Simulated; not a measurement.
# WN: relaxation and set-up runs

Program: an electronic-structure code. Level of theory: DFT PBE, scalar-relativistic, plane waves, PAW. These are calculated values, not measurements.

### 1 The starting structure

Symmetry: P-6m2, No. 187, hexagonal system. Conventional cell: a = 2.890 Å, b = 2.890 Å, c = 2.830 Å, α = 90.00°, β = 90.00°, γ = 120.00°. Around W (site symmetry -6m2) lie 6 N at 2.19 Å. N (site symmetry -6m2) is surrounded by 6 W at 2.19 Å.

Structure file:

```
W N
1.0
     2.89000    0.00000    0.00000
    -1.44500    2.50281    0.00000
     0.00000    0.00000    2.83000
W N
1 1
Cartesian
  0.0000 1.6685 1.4150
  0.0000 0.0000 0.0000
```

Source of the structure: the Crystallography Open Database.

(A quick probe on a coarse mesh, which set the mesh and smearing, is not shown.)

### 3 Relaxing cell and atoms

Contents of input.yaml:

```yaml
crystal:
  lattice:
    - [2.8899985204, 0.0, 0.0]
    - [-1.4449992602, 2.5028121356, 0.0]
    - [0.0, 0.0, 2.83]
  atoms:
    - { symbol: W, position: [0.3333333333, 0.6666666667, 0.5] }
    - { symbol: "N", position: [0.0, 0.0, 0.0] }
basis:
  ecutwfc: 520.0
kpoints:
  mp_grid: { grid: [18, 18, 14] }
hamiltonian:
  xc: pbe
scf:
  occupations: { method: gaussian, width: 0.1 }
output:
  forces: true
  stress: true
  eigenvalues: true
relax:
  adjacent_minimum: "off"
  f_tol: 0.005
  max_steps: 80
  cell: { stress_tol: 0.05 }
```

Launch:

```sh
> dft run input.yaml --threads 1 --pin off --max-ram 2048MiB --backend cpu --events-out ev --progress --plain --runs-dir out
```

**Question.** How long does this run take on 1 thread of Arm Neoverse V1, shared host, and how much memory does it need?

About 79 s, with a peak of 0.43 GiB.
